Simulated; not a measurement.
The cell was built from the zincblende type and relaxed in the same program, and has space group F-43m; it needn't be a known or the stable phase.

TiAs: DFT, PBE, PAW with the program's default frozen-core files, scalar-relativistic.

```yaml
crystal:
  lattice:
    - [0.0, 2.8812997024, 2.8812997024]
    - [2.8812997024, 0.0, 2.8812997024]
    - [2.8812997024, 2.8812997024, 0.0]
  atoms:
    - { symbol: Ti, position: [0.0, 0.0, 0.0] }
    - { symbol: As, position: [0.25, 0.25, 0.25] }
kpoints:
  mp_grid: { grid: [12, 12, 12] }
  band_path:
    path:
      - [0.0, 0.0, 0.0]
      - [-0.5, -0.5, 0.0]
      - [-0.375, -0.375, 0.25]
      - [-0.375, 0.0, 0.375]
      - [0.0, 0.0, 0.0]
      - [0.0, 0.0, 0.5]
      - [-0.5, -0.25, 0.25]
      - [-0.5, -0.5, 0.0]
    npoints: 8
scf:
  occupations: { method: fermi_dirac, width: 0.03 }
hamiltonian:
  xc: pbe
  pseudopotentials: { kind: paw }
output:
  forces: true
  stress: true
  eigenvalues: true
  efg: { contact_densities: true }
  populations: true
  bader: true
  dos: { projected: true, de: 0.2, e_range: [-14, 8] }
```

Output:

```
Engine: dft
Pseudopotentials: kind: paw
Pseudopotential: Ti, paw, valence charge 12, recommended cutoff 420 eV (normal)
Pseudopotential: As, paw, valence charge 15, recommended cutoff 420 eV (normal)
Functional definition: PBE
  parameter kappa = 0.804
  parameter beta = 0.06672455060314922
  exchange = pbe_x(kappa = kappa, mu = beta*pi^2/3)
  correlation = pbe_c(beta = beta)
Crystal: 2 atoms, lattice volume = 47.840 Å³
Basis set: ecut = 420 eV, 941 PW (Γ), exchange–correlation on 60×60×60 points (8 copies of the dense FFT grid, shifted against one another)
Bands: 18, of which v1, the nominal top of the filled ones, is band 14 counted from 1 (13 counted from 0)
Symmetry: 24 space group operations
Space group: F-43m (ITA 216), of the structure as read, at distance tolerance 3.6e-5 Å
k-points: 72 of 1728 (time reversal used)
Non-local potential: Ti, projectors of the file, l = 0: 3, l = 1: 2, l = 2: 3, l = 3: 1
Non-local potential: As, projectors of the file, l = 0: 2, l = 1: 2, l = 2: 3, l = 3: 1
PAW form: soft (Blöchl's): semilocal exchange-correlation on the pseudo side does not see the compensation charge
PAW one-centre angular grid: Ti, 590 points (default); XC on 64 Gauss nodes
PAW one-centre angular grid: As, 590 points (default); XC on 64 Gauss nodes
Initial density: superposition of atomic densities (neutral atoms: chi_scale 0, normalization atom), corrected by the library's trained network
Initial wavefunctions: pseudopotential atomic-orbital guess
Functional: x = pbe(κ = 0.804, μ = 0.2195149727645171), c = pbe(β = 0.06672455060314922)
SCF iter   1: F=—  HF=-7356.382202 eV  |F-HF|=—  |Δ(HF+E_count)|=         —  Δρ=3.96e-3  dr2=8.13e-3  ethr=1.77e-3  ⟨swp⟩=5.8  Hψ=5698  notcnv=0
preconditioner: auto → Kerker (q_TF=auto, 2.480 Å⁻¹)  [metal: Δε(μ)=0.024 eV  Ē_g=5.759 eV  σ=0.030 eV  W_gap=0.19  n_scr=14 (ndim 8)  ℏωp=16.1 eV  f_vac=0.010  D(μ)=2.04/eV (n_scr^D=14)]
SCF iter   2: F=—  HF=-7356.382014 eV  |F-HF|=—  |Δ(HF+E_count)|=   1.88e-4  Δρ=2.36e-3  dr2=3.06e-3  ethr=3.01e-5  ⟨swp⟩=2.0  Hψ=2168  notcnv=0
SCF iter   3: F=—  HF=-7356.382003 eV  |F-HF|=—  |Δ(HF+E_count)|=   1.12e-5  Δρ=4.21e-4  dr2=1.38e-4  ethr=1.13e-5  ⟨swp⟩=2.4  Hψ=1991  notcnv=0
SCF iter   4: F=—  HF=-7356.381973 eV  |F-HF|=—  |Δ(HF+E_count)|=   2.96e-5  Δρ=2.47e-4  dr2=5.05e-5  ethr=5.11e-7  ⟨swp⟩=2.0  Hψ=1984  notcnv=0
SCF iter   5: F=—  HF=-7356.381987 eV  |F-HF|=—  |Δ(HF+E_count)|=   1.39e-5  Δρ=9.32e-5  dr2=5.35e-6  ethr=1.87e-7  ⟨swp⟩=2.0  Hψ=1539  notcnv=0
SCF iter   6: F=—  HF=-7356.381990 eV  |F-HF|=—  |Δ(HF+E_count)|=   2.59e-6  Δρ=2.16e-5  dr2=1.85e-7  ethr=1.98e-8  ⟨swp⟩=2.0  Hψ=2197  notcnv=0
SCF iter   7: F=-7356.381990 eV  HF=-7356.381990 eV  |F-HF|=8.19e-10  |Δ(HF+E_count)|=   2.91e-7  Δρ=4.30e-6  dr2=7.31e-9  ethr=3.70e-10  ⟨swp⟩=4.8  Hψ=5157  notcnv=0
SCF 1 converged in 7 iterations: F = -7356.381990 eV  dr2 = 7.31e-9
  greatest PAW one-centre occupation: 0.999 electrons in one spin orbital (limit 2), on the As atom at site 1 (counted from 0), in its partial waves of l = 2
NSCF: frozen V_eff on 57 k-points
SCF converged after 7 iterations
Free energy (F): -7356.381990 eV
Harris-Foulkes:  -7356.381990 eV  (|F-HF|=8.19e-10)
Internal energy: -7356.375788 eV  (E = F + TS)
E sigma→0 (E₀):  -7356.378889 eV
Entropy (-TS):   -0.006202 eV (-3.101 meV/atom)
Fermi energy:    8.817158 eV
--- Per-component energies (eV) ---
  E_band       = -468.461081
  E_kinetic    = 374.580271
  E_local      = -3029.277251  (includes V_loc(G=0)·N_el)
  E_nonlocal   = -661.876274
  E_hartree    = 1493.639778
  E_xc         = -176.161114
  E_vxc        = -200.465523  (∫ρ·V_xc dr)
  E_paw        = -2882.820152  (= ΣΔE_a)
  E_vpaw       = 61.295433  (= ΣTr[D̂ρ^β])
  E_aug_tail   = 0.000134  (compensation charges beyond the density's cutoff)
  E_ewald      = -2474.461180
  E_smearing   = -0.006202  (= −TS)
  E_closure    = 0.000000  (closes the sum)
  Σ components = -7356.381990   (vs F -7356.381990, Δ=0.00e0)
--- Forces (eV/Å), atoms counted from 1 ---
  atom   1  Ti     0.00000000    -0.00000000     0.00000000
  atom   2  As    -0.00000000     0.00000000     0.00000000
  max |Σ_I F_I| component: 2.71e-16 eV/Å
--- Stress (GPa, compression-positive) ---
       -0.008313      -0.000000      -0.000000
        0.000000      -0.008313      -0.000000
       -0.000000       0.000000      -0.008313
  P = ⅓ Tr σ = -0.0083 GPa (-0.083 kbar)
--- PAW observables at the nuclei: V_zz in 10²¹ V/m², potentials from the cell's mean, atoms counted from 1 ---
  atom   1  Ti V_zz =    -0.000000   η = 0.0000   by run symmetry: forbidden
            electrostatic potential = -2525.585868 V   contact ρ = 56784.654789 e/Å³
  atom   2  As V_zz =    +0.000000   η = 0.0000   by run symmetry: forbidden
            electrostatic potential = -4514.679548 V   contact ρ = 235490.881718 e/Å³
--- Band table (eV; the first three rows and the last of 72) ---
  k-point 0: bands = ["-48.7980", "-26.2019", "-26.2019", "-26.2019", "-26.1541", "-26.1541", "-25.0198", "-25.0198", "-25.0198", "-2.6696", "6.2964", "6.2964", "6.2964", "9.2072", "9.2072", "11.6566", "13.3270", "13.3270"]
  k-point 1: bands = ["-48.7979", "-26.2014", "-26.2014", "-26.1998", "-26.1541", "-26.1541", "-25.0239", "-25.0206", "-25.0206", "-2.6163", "6.1581", "6.3198", "6.3198", "9.1883", "9.1883", "11.7573", "13.1081", "13.2182"]
  k-point 2: bands = ["-48.7976", "-26.1999", "-26.1999", "-26.1939", "-26.1542", "-26.1542", "-25.0351", "-25.0228", "-25.0228", "-2.4659", "5.8166", "6.3808", "6.3808", "9.1538", "9.1538", "11.6014", "12.9314", "12.9314"]
  k-point 71: bands = ["-48.7960", "-26.1865", "-26.1857", "-26.1663", "-26.1554", "-26.1546", "-25.0783", "-25.0486", "-25.0473", "-1.4491", "5.4147", "5.7841", "6.8378", "8.2301", "9.1197", "9.6810", "10.1396", "10.9313"]
--- Löwdin populations: 2 sites ---
  site symbol       q [e]
     0     Ti     11.2858
     1     As     15.6074
  spilling = 0.003955 (of n_electrons = 27.000000)
--- Bader charges: 2 sites ---
  site symbol  charge [e]  shift [e]
     0     Ti      1.3633     0.0006
     1     As     -1.3633     0.0006
  estimated error of the sums over rays = 5.2e-4 e
```

populations.tsv:

```
# site	symbol	l	j	q
# orbitals = lowdin
# n_electrons = 27.000000
# spilling = 0.003955
0	Ti	0_3S	-	1.937110
0	Ti	0_4S	-	0.574279
0	Ti	1_3P	-	5.986491
0	Ti	2_3D	-	2.787952
1	As	0_4S	-	1.649576
1	As	1_4P	-	3.960367
1	As	2_3D	-	9.997447
```

bader_charges.tsv:

```
# site	symbol	x_ang	y_ang	z_ang	partial_charge_e	electrons	volume_ang3	relative_density_drop	shared_charge_e	partial_wave_shift_e
# quadrature_error_electrons = 5.2e-4
0	Ti	0.0000	0.0000	0.0000	1.36334	20.63666	13.74	-	1.36334	0.00062
1	As	1.4406	1.4406	1.4406	-1.36334	34.36334	34.10	-	-1.36334	0.00062
```

Spin polarisation is left out, and whether a magnetic state lies lower isn't shown here.

The run behind this (2 atoms in its input) took 28 s (wall time) on one thread (processor not recorded). The program was a development build.
